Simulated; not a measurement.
Rb3Bi in the BiF3-type structure, relaxed with r2SCAN, was run under altered settings. All numbers are computed, without spin polarisation but where a row says otherwise.

```xyz
4
Lattice="0.0000 4.4943 4.4943 4.4943 0.0000 4.4943 4.4943 4.4943 0.0000" Properties=species:S:1:pos:R:3 pbc="T T T"
Rb    2.2471    2.2471    2.2471
Rb    6.7414    6.7414    6.7414
Rb    4.4943    4.4943    4.4943
Bi    0.0000    0.0000    0.0000
```

The base run's other keys:
```yaml
kpoints:
  mp_grid: { grid: [2, 2, 2] }
hamiltonian:
  xc: hse06
scf:
  occupations: { method: fermi_dirac, width: 0.02 }
  n_extra_bands: 5
```

It takes 24 iterations with 3527 plane waves at 420 eV and 3 k points, and leaves a mean stress of +0.08 GPa. The gap over this mesh is 0.559 eV. It ran on 4 threads of Arm Neoverse N1, on a shared host.

Outcomes, with energy and stress as changes against the base:
```
                                 setting    outcome  ΔF (meV/atom)  Δ mean stress (GPa)  gap on the mesh (eV)  iterations  wall time
PBE hybrid, exx coeff 0.4, omega 0.1 1/Å  converged              –                 -0.3                 1.395          23       14 s
PBE hybrid, exx coeff 0.3, omega 0.1 1/Å  converged              –                 -0.1                 1.022          21       13 s
  PBE hybrid, exx coeff -0.2, unscreened    refused              –                    –                     –           –     0.04 s
          scf.occupations: gaussian 0.05  converged            0.0                  0.0                 0.559          25       13 s
```
A dash marks a value that wasn't obtained or can't be compared. Stress is positive in compression. The base took 13 s. The base's mesh is coarse for a hybrid, so its own values aren't converged.

- PBE hybrid, exx coeff 0.4, omega 0.1 1/Å. That is 40 % exact exchange, screened with ω = 0.1 1/Å, against HSE06's 25 % screened at 0.208 1/Å. The mean stress moves by -0.3 GPa and the gap on the mesh by +0.836 eV (to 1.395). Totals of different functionals aren't comparable. The program warns that on this mesh the truncation of the exchange isn't bounded, so part of the change can be an error of the mesh.
- PBE hybrid, exx coeff 0.3, omega 0.1 1/Å. That is 30 % exact exchange, screened with ω = 0.1 1/Å, against HSE06's 25 % screened at 0.208 1/Å. The mean stress moves by -0.1 GPa and the gap on the mesh by +0.463 eV (to 1.022). Totals of different functionals aren't comparable. The program warns that on this mesh the truncation of the exchange isn't bounded, so part of the change can be an error of the mesh.
- PBE hybrid, exx coeff -0.2, unscreened. The program doesn't start. Error: invalid value for `hamiltonian.xc.exx.coeff`: must be finite and in (0, 1]; got -0.2

Within 1 meV an atom, 0.1 GPa and 0.005 eV of the base stay: scf.occupations: gaussian 0.05.

Spin-orbit coupling is left out; in compounds of Pb, Bi, Tl or Hg it can lower a gap by up to about 1 eV, split its edges or invert the bands.

The stress of a hybrid is loosely converged in these runs.

The meshes of the hybrids are coarse, so their gaps aren't converged to the digits shown.
